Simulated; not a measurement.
Mn, A15: geometry optimisation

Level of theory: DFT, revPBE, plane waves (420 eV) with PAW, scalar-relativistic. The PAW files were generated under PBE, with cores re-solved for the functional.

k-point mesh 6×6×6, Fermi-Dirac smearing 0.05 eV, starting moments 3.00 ×8 μB. Cell and atoms relax.

Starting structure:

```
Mn
1.0
     4.54677    0.00000    0.00000
     0.00000    4.54677    0.00000
     0.00000    0.00000    4.54677
Mn
8
Direct
  0.00000 0.00000 0.00000
  0.50000 0.50000 0.50000
  0.25000 0.00000 0.50000
  0.75000 0.00000 0.50000
  0.50000 0.25000 0.00000
  0.50000 0.75000 0.00000
  0.00000 0.50000 0.25000
  0.00000 0.50000 0.75000
```

Q: What cell does the relaxation end in?

A: Pm-3n (spin ignored) with a = 4.440 Å; 10.94 Å³ per atom against 11.75 at the start (-6.9 %).

Q: How much energy does the relaxation gain?

A: 30.6 meV per atom.

Path of the relaxation (the plane waves are chosen anew near the end, which can shift the energy a little):

```csv
step,E − E(final) (meV/atom),V (Å³/atom),P (GPa),max force (eV/Å)
0,30.65,11.750,-7.16,0.000
1,16.11,11.460,-6.81,0.000
2,3.25,11.165,-4.89,0.000
3,0.86,10.813,3.21,0.000
4,-0.22,10.983,-0.97,0.000
5,-0.36,10.944,-0.02,0.000
6,0.00,10.944,-0.01,0.000
```

Q: Which magnetic state does it end in?

A: ferromagnetic, net 0.12 μB per atom; moments -0.26 ×2, -0.08 ×6 μB.

Run time: the revPBE relaxation behind this (8 atoms in its input) took 2.9 min of wall time on 4 threads of Arm Neoverse V1, with a peak memory of 1.1 GiB. Command: `dft run input.yaml --threads 4 --pin off --max-ram 8192MiB --backend cpu --events-out ev --progress --plain --runs-dir out`. The host was shared, so the time is rough. The program was a development build.
